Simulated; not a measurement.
Computed properties of NiO2 (2H monolayer)

All numbers come from an electronic-structure code. All values are calculated for a non-magnetic cell, which may be hypothetical.

The cell is a free-standing 2H monolayer of NiO2; cell and atoms were relaxed with r2SCAN. The sheet's in-plane cell has a = 2.720 Å, b = 2.720 Å (γ = 120.0°), and its outermost atoms lie 2.19 Å apart along the normal. Ni has 6 O at 1.92 Å; O has 3 Ni at 1.92 Å.

```xyz
3
Lattice="2.7205 0.0000 0.0000 -1.3602 2.3560 0.0000 0.0000 0.0000 28.4764" Properties=species:S:1:pos:R:3 pbc="T T F"
Ni    0.0000    1.5707    9.0000
O     1.3602    0.7853   10.0962
O     1.3602    0.7853    7.9038
```
Two periodic directions, a and b.

Relaxed lattice by functional, symmetry kept:

| functional | k mesh | a (Å) | thickness (Å) |
| --- | --- | --- | --- |
| PBE | 12×12×1 | 2.770 | 2.20 |
| r2SCAN | 12×12×1 | 2.720 | 2.19 |
| PBEsol | 12×12×1 | 2.725 | 2.18 |
| LDA | 12×12×1 | 2.695 | 2.16 |
| HSE06 | 6×6×1 | 2.713 | 2.17 |

On this one geometry the levels give:
```
 level   k mesh             gap (eV)      kind           edges  least direct gap (eV)
   LDA  12×12×1  none (overlap 0.46)         –               –                      –
   PBE  12×12×1  none (overlap 0.46)         –               –                      –
r2SCAN  12×12×1  none (overlap 0.40)         –               –                      –
 HSE06    9×9×1                 0.67  indirect  Γ → K–Γ (0.67)                   1.05
```
All runs use a smearing of 0.02 eV.
Wave cutoffs: 420 eV, 500 eV (r2SCAN).
Points off the special ones are mesh points or PBE's searched band edges, reused at the other levels.

HSE06 gives an indirect gap of 0.67 eV, from Γ to K–Γ (0.67 of the way from K); the least direct gap is 1.05 eV at Γ–M (0.22 of the way from Γ).

The levels disagree on the kind of gap: indirect with HSE06; no gap with LDA, PBE, r2SCAN.

Overlapping bands make a metal at that level, for which these meshes are coarse; small forces, stresses and energy differences are uncertain. A small overlap in a semilocal functional can be an artefact that a hybrid or GW lifts.

The meshes of the hybrids are coarse, so their gaps aren't converged to the digits shown.

Timing: 9 timed runs behind this (inputs of 3 atoms) took 4.1 to 72 s of wall time each (median 13 s), on 2 threads of AMD EPYC 7R13 (Zen 3), plus one NVIDIA H100 GPU for 6 of the runs. Among them: LDA single point, 4.1 s on 2 threads; r2SCAN single point, 7.5 s on 2 threads; LDA relaxation, 11 s on one NVIDIA H100 GPU, with 2 threads; r2SCAN relaxation, 20 s on one NVIDIA H100 GPU, with 2 threads; PBE relaxation, 33 s on one NVIDIA H100 GPU, with 2 threads; HSE06 single point, 72 s on one NVIDIA H100 GPU, with 2 threads. Each time covers all that its run computed. The hosts were shared, so the times are rough. The program was a development build.
